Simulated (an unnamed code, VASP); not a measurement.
## Two plane-wave programs on BP

```xyz
2
Lattice="3.1925 0.0000 0.0000 -1.5963 2.7648 0.0000 0.0000 0.0000 21.4000" Properties=species:S:1:pos:R:3 pbc="T T T"
B     0.0000    0.0000   13.9040
P     0.0000    1.8432   13.8971
```

Alike in both runs: task single point; functional PBEsol; dispersion D4; k mesh 12 × 12 × 1; occupations gaussian, width 0.04 eV; no spin polarisation.

```csv
,VASP,unnamed code
version,VASP 6.6.1,unnamed code
potentials or method,"VASP PAW PBE potentials, release 64 (B, P)","scalar-relativistic, plane waves, PAW"
plane-wave cutoff (eV),520,420
valence electrons in the cell,8,8
```

|  | VASP | unnamed code | unnamed code less VASP |
| --- | --- | --- | --- |
| gap on the k mesh at the Fermi level (eV) | 0.86 | 0.85 | -0.013 |
| least direct gap on the mesh (eV) | 0.86 | 0.85 | -0.013 |
| rms of the force components (eV/Å) | 0.010 | 0.011 | +0.0001 |

Atom by atom the forces differ by 0.000 eV/Å (rms over components). The unnamed code warned: «pseudo_functional_mismatch».

Caveats: the PAW data sets were made with another functional, which shifts forces and pressure a little (VASP). PBEsol gaps usually lie below the measured ones, often by a third to a half.

Cost of the runs:

|  | VASP | unnamed code |
| --- | --- | --- |
| wall time | not given | 1.7 s |
| run on | 1 core | 2 threads |
| processor | Intel Xeon 6975P-C (Granite Rapids) | Intel Xeon 6975P-C (Granite Rapids) |
| launch command | `mpirun -np 1 vasp_std > vasp.out` | `dft run input.yaml --threads 2 --pin off --max-ram 5120MiB --backend cpu --events-out ev --progress --plain --runs-dir out` |

Each run was timed once on a shared host, so it is rough. A run may also have computed things that aren't shown. The unnamed code was a development build.
